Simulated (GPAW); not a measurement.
**Work function of 1T-SrCl2 monolayer at several levels**

Aim: the work function of both faces of 1T-SrCl2 monolayer, and its spread over functionals and bases. Where a layer proves gapped, the work function hangs on where the smearing puts the Fermi level, and the band edges take its place.

Calculated with GPAW 26.7.0; GPAW, PAW setups; layer in a repeated cell with vacuum, relaxation of atoms and in-plane cell, in the first sound run; inputs show where later runs differ.

**1. The starting structure**

The cell holds 3 atoms: 2 Cl and 1 Sr. Cell: a = 4.008 Å, b = 4.008 Å, c = 17.471 Å, α = 90.0°, β = 90.0°, γ = 120.0°. Vacuum lies along c.

**2. Relaxing the atoms**

The atoms are relaxed first, since the surface dipole, and with it the work function, follows the positions of the outer layers.

Contents of run.py:

```python
import json
import numpy as np
from ase import Atoms
from ase.filters import FrechetCellFilter
from ase.optimize import BFGS
from gpaw import GPAW, PW

slab = Atoms(
    ['Cl', 'Sr', 'Cl'],
    positions=[
        [2.00403, 1.15703, 7.00000],
        [0.00000, 0.00000, 8.73542],
        [-0.00000, 2.31406, 10.47085]],
    cell=[[4.00806, 0.0, 0.0], [-2.00403, 3.47109, 0.0], [0.0, 0.0, 17.4708]],
    pbc=[True, True, True])

slab.calc = GPAW(mode=PW(600), xc='PBE', kpts={'size': (9, 9, 1), 'gamma': True},
                 occupations={'name': 'fermi-dirac', 'width': 0.05}, nbands='160%',
                 convergence={'density': 1e-05}, maxiter=200,
                 symmetry={'tolerance': 1e-3}, txt='slab.txt')
result = {}
# The in-plane cell is free; stress needs a cell that repeats along all three vectors
path = []
opt = BFGS(FrechetCellFilter(slab, mask=[1, 1, 0, 0, 0, 1]), maxstep=0.2)
opt.attach(lambda: path.append((slab.get_potential_energy(), slab.positions.tolist(), slab.get_forces().tolist())))
result['relaxed'] = bool(opt.run(fmax=0.02, steps=45))
result['path'] = path
result['cell'] = slab.cell.tolist()
print('in-plane lattice', slab.cell.cellpar().round(4)[[0, 1, 5]])
energy = slab.get_potential_energy()
fermi = slab.calc.get_fermi_level()
v = slab.calc.get_electrostatic_potential().mean((0, 1)) - fermi
n = slab.calc.get_pseudo_density().mean((0, 1))
L = slab.cell[2, 2]
z = np.arange(len(v)) * L / len(v)
low, high = slab.positions[:, 2].min(), slab.positions[:, 2].max()
below, above = np.interp([low - 4.8, high + 4.8], z, v)
slopes = [np.interp(x, z, np.gradient(v, z)) for x in (low - 4.8, high + 4.8)]
eps = np.array([[slab.calc.get_eigenvalues(k, s) for k in range(len(slab.calc.get_ibz_k_points()))]
                for s in range(slab.calc.get_number_of_spins())]) - fermi
top, bottom = eps[eps < 0].max(), eps[eps > 0].min()
dipole = slab.get_dipole_moment()[2]
print(f'energy {energy:.4f} eV, Fermi level {fermi:.4f} eV, dipole {dipole:.5f} e A')
print(f'potential 4.8 A off the faces, from the Fermi level: lower {below:.4f} eV, upper {above:.4f} eV')
print(f'slope of the potential there: lower {slopes[0]:.5f}, upper {slopes[1]:.5f} eV/A')
print(f'nearest levels on the mesh: {top:.4f} and {bottom:.4f} eV')
print('magnetic moment', round(slab.get_magnetic_moment(), 3))
result.update(energy=energy, fermi=fermi, dipole=dipole, below=below, above=above, slopes=slopes, edges=[top, bottom],
              z=z.tolist(), v=v.tolist(), n=n.tolist(), positions=slab.positions.tolist(),
              forces=slab.get_forces(apply_constraint=False).tolist(), moments=slab.get_magnetic_moments().tolist())
json.dump(result, open('result.json', 'w'))
```

Launch:

```
$ OMP_NUM_THREADS=1 OPENBLAS_NUM_THREADS=1 python run.py
```

The program printed:

```text
Step          Energy          fmax
BFGS:    0      -12.281198        0.738468
BFGS:    1      -12.301939        0.699789
BFGS:    2      -12.554232        0.443377
BFGS:    3      -12.588131        0.425971
BFGS:    4      -12.597422        0.391825
BFGS:    5      -12.627004        0.270656
BFGS:    6      -12.642644        0.137296
BFGS:    7      -12.645308        0.025912
BFGS:    8      -12.645308        0.004721
in-plane lattice [  4.4543   4.4543 120.    ]
energy -12.6453 eV, Fermi level -2.2979 eV, dipole 0.00055 e A
potential 4.8 A off the faces, from the Fermi level: lower 4.8970 eV, upper 4.8953 eV
slope of the potential there: lower 0.00030, upper 0.00034 eV/A
nearest levels on the mesh: -3.0642 and 2.6996 eV
magnetic moment 0.0
```

Elapsed: 6.1 min, on 1 thread of Arm Neoverse V1, shared host; peak memory 0.39 GiB.

This step gave:

```yaml
dipole_along_the_normal: 5.53e-4 e·Å
levels_nearest_the_fermi_level_on_the_mesh: -3.064, 2.700 eV from the Fermi level
```

Electrostatic potential energy of an electron (without an applied field's), less the Fermi level, planar mean against z:

| z (Å) | electrostatic potential energy of an electron (without an applied field's), less the Fermi level, planar mean (eV) |
| --- | --- |
| 0 | 4.90 |
| 1 | 4.90 |
| 2 | 4.90 |
| 3 | 4.90 |
| 4 | 4.90 |
| 5 | 4.88 |
| 6 | 4.55 |
| 7 | -3.33 |
| 8 | -3.71 |
| 9 | -8.60 |
| 10 | -8.29 |
| 11 | 3.26 |
| 12 | 4.83 |
| 13 | 4.89 |
| 14 | 4.89 |
| 15 | 4.90 |
| 16 | 4.90 |
| 17 | 4.90 |

The pseudo valence density, planar mean by z:

| z (Å) | pseudo valence density, planar mean (e/Å³) |
| --- | --- |
| 0.00 | 0 |
| 0.52 | 0 |
| 0.87 | 0 |
| 1.40 | 0 |
| 1.92 | 0 |
| 2.27 | 0 |
| 2.80 | 6.2e-7 |
| 3.32 | 3.5e-6 |
| 3.67 | 1.1e-5 |
| 4.19 | 5.7e-5 |
| 4.72 | 3.1e-4 |
| 5.07 | 9.7e-4 |
| 5.59 | 0.00535 |
| 6.11 | 0.0303 |
| 6.46 | 0.0920 |
| 6.99 | 0.273 |
| 7.51 | 0.300 |
| 7.86 | 0.307 |
| 8.39 | 0.372 |
| 8.91 | 0.440 |
| 9.43 | 0.298 |
| 9.78 | 0.319 |
| 10.31 | 0.279 |
| 10.83 | 0.150 |
| 11.18 | 0.0534 |
| 11.71 | 0.00952 |
| 12.23 | 0.00170 |
| 12.58 | 5.5e-4 |
| 13.10 | 1.0e-4 |
| 13.63 | 1.9e-5 |
| 13.98 | 6.0e-6 |
| 14.50 | 1.2e-6 |
| 15.02 | 0 |
| 15.37 | 0 |
| 15.90 | 0 |
| 16.42 | 0 |
| 16.77 | 0 |
| 17.30 | 0 |

The relaxation lowered the energy of the cell by 0.364 eV (energies extrapolated to zero smearing; the optimiser's log prints free energies). The largest force left on a free atom is 0.0047 eV/Å.

**3. The slab's potential**

The work function is the vacuum plateau of the electrostatic potential less the Fermi level; a dipole layer lets the two faces have plateaus of their own.

This step: GPAW, PAW setups; slab in vacuum (GPAW 26.7.0).

The cell differs from the one that the last finished run ended in (c 17.471 → 16.799 Å).

Edit run.py of step 2 so:

```diff
@@ -3,4 +3,2 @@
 from ase import Atoms
-from ase.filters import FrechetCellFilter
-from ase.optimize import BFGS
 from gpaw import GPAW, PW
@@ -10,21 +8,14 @@
     positions=[
-        [2.00403, 1.15703, 7.00000],
-        [0.00000, 0.00000, 8.73542],
-        [-0.00000, 2.31406, 10.47085]],
-    cell=[[4.00806, 0.0, 0.0], [-2.00403, 3.47109, 0.0], [0.0, 0.0, 17.4708]],
-    pbc=[True, True, True])
+        [2.22714, 1.28584, 7.00000],
+        [-0.00000, -0.00000, 8.39969],
+        [0.00000, 2.57168, 9.79938]],
+    cell=[[4.45427, 0.0, 0.0], [-2.22714, 3.85752, 0.0], [0.0, 0.0, 16.7994]],
+    pbc=[True, True, False])
 
-slab.calc = GPAW(mode=PW(600), xc='PBE', kpts={'size': (9, 9, 1), 'gamma': True},
+slab.calc = GPAW(mode=PW(400), xc='PBE', kpts={'size': (9, 9, 1), 'gamma': True},
                  occupations={'name': 'fermi-dirac', 'width': 0.05}, nbands='160%',
                  convergence={'density': 1e-05}, maxiter=200,
+                 poissonsolver={'dipolelayer': 'xy'},
                  symmetry={'tolerance': 1e-3}, txt='slab.txt')
 result = {}
-# The in-plane cell is free; stress needs a cell that repeats along all three vectors
-path = []
-opt = BFGS(FrechetCellFilter(slab, mask=[1, 1, 0, 0, 0, 1]), maxstep=0.2)
-opt.attach(lambda: path.append((slab.get_potential_energy(), slab.positions.tolist(), slab.get_forces().tolist())))
-result['relaxed'] = bool(opt.run(fmax=0.02, steps=45))
-result['path'] = path
-result['cell'] = slab.cell.tolist()
-print('in-plane lattice', slab.cell.cellpar().round(4)[[0, 1, 5]])
 energy = slab.get_potential_energy()
```

The program printed:

```text
energy -12.5708 eV, Fermi level -2.7164 eV, dipole -0.00021 e A
potential 4.8 A off the faces, from the Fermi level: lower 5.4175 eV, upper 5.4199 eV
slope of the potential there: lower -0.00003, upper 0.00003 eV/A
nearest levels on the mesh: -2.5428 and 3.2246 eV
magnetic moment 0.0
```

Elapsed: 25 s, on 1 thread; peak memory 0.2 GiB.

This step gave:

| Property | Result |
| --- | --- |
| dipole along the normal | -2.07e-4 e·Å |
| levels nearest the Fermi level on the mesh | -2.543, 3.225 eV from the Fermi level |
| upper work function | 5.420 eV |
| lower work function | 5.418 eV |
| upper ionisation energy | 7.963 eV |

Electrostatic potential energy of an electron (without an applied field's), less the Fermi level, planar mean against z:

| z (Å) | electrostatic potential energy of an electron (without an applied field's), less the Fermi level, planar mean (eV) |
| --- | --- |
| 0.0 | 5.42 |
| 0.5 | 5.42 |
| 1.0 | 5.42 |
| 1.5 | 5.42 |
| 2.0 | 5.42 |
| 2.5 | 5.42 |
| 3.0 | 5.42 |
| 3.5 | 5.42 |
| 4.0 | 5.42 |
| 4.5 | 5.41 |
| 5.0 | 5.38 |
| 5.5 | 5.21 |
| 6.0 | 4.36 |
| 6.5 | 0.223 |
| 7.0 | -8.24 |
| 7.5 | -3.52 |
| 8.0 | -6.22 |
| 8.5 | -9.72 |
| 9.0 | -3.93 |
| 9.5 | -5.62 |
| 10.0 | -5.68 |
| 10.5 | 2.65 |
| 11.0 | 4.87 |
| 11.5 | 5.31 |
| 12.0 | 5.40 |
| 12.5 | 5.42 |
| 13.0 | 5.42 |
| 13.5 | 5.42 |
| 14.0 | 5.42 |
| 14.5 | 5.42 |
| 15.0 | 5.42 |
| 15.5 | 5.42 |
| 16.0 | 5.42 |
| 16.5 | 5.42 |

Pseudo valence density, planar mean against z:

z (Å), pseudo valence density, planar mean (e/Å³) and a bar from the least value:
```
     0.00      0.000 
     0.63      0.000 
     1.05      0.000 
     1.68      0.000 
     2.31      0.000 
     2.94      0.000 
     3.36      0.000 
     3.99      0.000 
     4.62      0.001 
     5.25      0.005 
     5.67      0.021 #
     6.30      0.149 ##########
     6.93      0.271 ###################
     7.35      0.319 ######################
     7.98      0.346 ########################
     8.61      0.427 ##############################
     9.24      0.304 #####################
     9.66      0.293 #####################
    10.29      0.231 ################
    10.92      0.042 ###
    11.34      0.011 #
    11.97      0.001 
    12.60      0.000 
    13.23      0.000 
    13.65      0.000 
    14.28      0.000 
    14.91      0.000 
    15.54      0.000 
    15.96      0.000 
    16.59      0.000
```

The layer is gapped, so the Fermi level lies somewhere inside the gap, set by smearing and numerics, and these work functions are no property of the material; the band edges below the vacuum level are. The potential is flat to 2.7e-5 eV/Å where it is read, so the vacuum is wide enough.

**4. OptPBE vdW: xc = "optPBE-vdW"**

The same geometry under optPBE-vdW, to see how far the functional moves the levels against the vacuum (the van der Waals functionals take revPBE setups).

Edit run.py of step 3 so:

```diff
@@ -14,3 +14,3 @@
 
-slab.calc = GPAW(mode=PW(400), xc='PBE', kpts={'size': (9, 9, 1), 'gamma': True},
+slab.calc = GPAW(mode=PW(400), xc='optPBE-vdW', kpts={'size': (9, 9, 1), 'gamma': True},
                  occupations={'name': 'fermi-dirac', 'width': 0.05}, nbands='160%',
```

The program printed:

```text
energy -36.8001 eV, Fermi level -2.7583 eV, dipole -0.00021 e A
potential 4.8 A off the faces, from the Fermi level: lower 5.4958 eV, upper 5.4982 eV
slope of the potential there: lower -0.00003, upper 0.00003 eV/A
nearest levels on the mesh: -2.6670 and 2.9650 eV
magnetic moment 0.0
```

Elapsed: 35 s, on 1 thread; peak memory 0.38 GiB.

This step gave:

| Item | Value |
| --- | --- |
| dipole along the normal | -2.08e-4 e·Å |
| levels nearest the Fermi level on the mesh | -2.667, 2.965 eV from the Fermi level |
| upper work function | 5.498 eV |
| lower work function | 5.496 eV |
| upper ionisation energy | 8.165 eV |

Electrostatic potential energy of an electron (without an applied field's), less the Fermi level, planar mean against z:

| z (Å) | electrostatic potential energy of an electron (without an applied field's), less the Fermi level, planar mean (eV) |
| --- | --- |
| 0 | 5.50 |
| 1 | 5.50 |
| 2 | 5.50 |
| 3 | 5.50 |
| 4 | 5.49 |
| 5 | 5.45 |
| 6 | 4.40 |
| 7 | -8.27 |
| 8 | -6.31 |
| 9 | -4.01 |
| 10 | -5.69 |
| 11 | 4.92 |
| 12 | 5.47 |
| 13 | 5.50 |
| 14 | 5.50 |
| 15 | 5.50 |
| 16 | 5.50 |

Pseudo valence density, planar mean against z:

z (Å), pseudo valence density, planar mean (e/Å³) and a bar from the least value:
```
     0.00      0.000 
     0.63      0.000 
     1.05      0.000 
     1.68      0.000 
     2.31      0.000 
     2.94      0.000 
     3.36      0.000 
     3.99      0.000 
     4.62      0.001 
     5.25      0.006 
     5.67      0.021 ##
     6.30      0.149 ##########
     6.93      0.271 ###################
     7.35      0.319 ######################
     7.98      0.346 ########################
     8.61      0.427 ##############################
     9.24      0.304 #####################
     9.66      0.293 #####################
    10.29      0.232 ################
    10.92      0.042 ###
    11.34      0.011 #
    11.97      0.001 
    12.60      0.000 
    13.23      0.000 
    13.65      0.000 
    14.28      0.000 
    14.91      0.000 
    15.54      0.000 
    15.96      0.000 
    16.59      0.000
```

Force by atom:

| atom | x (eV/Å) | y (eV/Å) | z (eV/Å) | size |
| --- | --- | --- | --- | --- |
| Cl1 | 0.0000 | 0.0000 | -0.0668 | 0.0668 |
| Sr2 | 0.0000 | 0.0000 | 0.0000 | 0.0000 |
| Cl3 | 0.0000 | 0.0000 | 0.0668 | 0.0668 |

The highest filled level lies 2.67 eV under the Fermi level, so the ionisation energy from the upper face is 5.498 + 2.67 = 8.165 eV, against 7.963 eV in the base run.

**5. Self-consistent run: xc = "revPBE"**

The same geometry under revPBE, to see how far the functional moves the levels against the vacuum.

Edit run.py of step 4 so:

```diff
@@ -14,3 +14,3 @@
 
-slab.calc = GPAW(mode=PW(400), xc='optPBE-vdW', kpts={'size': (9, 9, 1), 'gamma': True},
+slab.calc = GPAW(mode=PW(400), xc='revPBE', kpts={'size': (9, 9, 1), 'gamma': True},
                  occupations={'name': 'fermi-dirac', 'width': 0.05}, nbands='160%',
```

The program printed:

```text
energy -12.0614 eV, Fermi level -2.6178 eV, dipole -0.00021 e A
potential 4.8 A off the faces, from the Fermi level: lower 5.3209 eV, upper 5.3233 eV
slope of the potential there: lower -0.00003, upper 0.00003 eV/A
nearest levels on the mesh: -2.5622 and 3.3943 eV
magnetic moment 0.0
```

The job ended after 25 s (1 thread; peak memory 0.2 GiB).

This step gave:

* levels nearest the Fermi level on the mesh: -2.562, 3.394 eV from the Fermi level
* upper work function: 5.323 eV
* lower work function: 5.321 eV
* upper ionisation energy: 7.886 eV

Electrostatic potential energy of an electron (without an applied field's), less the Fermi level, planar mean against z:

z (Å), electrostatic potential energy of an electron (without an applied field's), less the Fermi level, planar mean (eV) and a bar from the least value:
```
      0.0        5.3 ##############################
      0.5        5.3 ##############################
      1.0        5.3 ##############################
      1.5        5.3 ##############################
      2.0        5.3 ##############################
      2.5        5.3 ##############################
      3.0        5.3 ##############################
      3.5        5.3 ##############################
      4.0        5.3 ##############################
      4.5        5.3 ##############################
      5.0        5.3 ##############################
      5.5        5.1 ##############################
      6.0        4.3 ############################
      6.5        0.1 ####################
      7.0       -8.3 ###
      7.5       -3.6 ############
      8.0       -6.3 #######
      8.5       -9.8 
      9.0       -4.0 ###########
      9.5       -5.7 ########
     10.0       -5.8 ########
     10.5        2.6 #########################
     11.0        4.8 #############################
     11.5        5.2 ##############################
     12.0        5.3 ##############################
     12.5        5.3 ##############################
     13.0        5.3 ##############################
     13.5        5.3 ##############################
     14.0        5.3 ##############################
     14.5        5.3 ##############################
     15.0        5.3 ##############################
     15.5        5.3 ##############################
     16.0        5.3 ##############################
     16.5        5.3 ##############################
```

The highest filled level lies 2.56 eV under the Fermi level, so the ionisation energy from the upper face is 5.323 + 2.56 = 7.886 eV, against 7.963 eV in the base run.

**6. Self-consistent run: xc = "LDA"**

The same geometry under LDA, to see how far the functional moves the levels against the vacuum.

Edit run.py of step 5 so:

```diff
@@ -14,3 +14,3 @@
 
-slab.calc = GPAW(mode=PW(400), xc='revPBE', kpts={'size': (9, 9, 1), 'gamma': True},
+slab.calc = GPAW(mode=PW(400), xc='LDA', kpts={'size': (9, 9, 1), 'gamma': True},
                  occupations={'name': 'fermi-dirac', 'width': 0.05}, nbands='160%',
```

The program printed:

```text
energy -13.5482 eV, Fermi level -2.9644 eV, dipole -0.00021 e A
potential 4.8 A off the faces, from the Fermi level: lower 5.6522 eV, upper 5.6546 eV
slope of the potential there: lower -0.00002, upper 0.00002 eV/A
nearest levels on the mesh: -2.4885 and 2.9790 eV
magnetic moment 0.0
```

The job ended after 24 s (1 thread; peak memory 0.19 GiB).

This step gave:

```yaml
dipole_along_the_normal: -2.07e-4 e·Å
levels_nearest_the_fermi_level_on_the_mesh: -2.488, 2.979 eV from the Fermi level
upper_work_function: 5.655 eV
lower_work_function: 5.652 eV
upper_ionisation_energy: 8.143 eV
```

Electrostatic potential energy of an electron (without an applied field's), less the Fermi level, planar mean against z:

z (Å), electrostatic potential energy of an electron (without an applied field's), less the Fermi level, planar mean (eV) and a bar from the least value:
```
        0       5.65 ##############################
        1       5.65 ##############################
        2       5.65 ##############################
        3       5.65 ##############################
        4       5.65 ##############################
        5       5.61 ##############################
        6       4.60 ############################
        7      -7.98 
        8      -5.89 #####
        9      -3.61 ##########
       10      -5.43 ######
       11       5.11 #############################
       12       5.63 ##############################
       13       5.65 ##############################
       14       5.65 ##############################
       15       5.65 ##############################
       16       5.65 ##############################
```

The highest filled level lies 2.49 eV under the Fermi level, so the ionisation energy from the upper face is 5.655 + 2.49 = 8.143 eV, against 7.963 eV in the base run.

(Part 1 of 2 ends here.)

[Logs are printed without paths, hosts, clocks, repeated set-up lines and the standing remarks that a program may print on its own settings, such as how far it seeks lower states.]

[Hosts, paths, dates, database ids (printed as entryN), source tags and the programs' standing remarks are cut or masked in the printed files.]
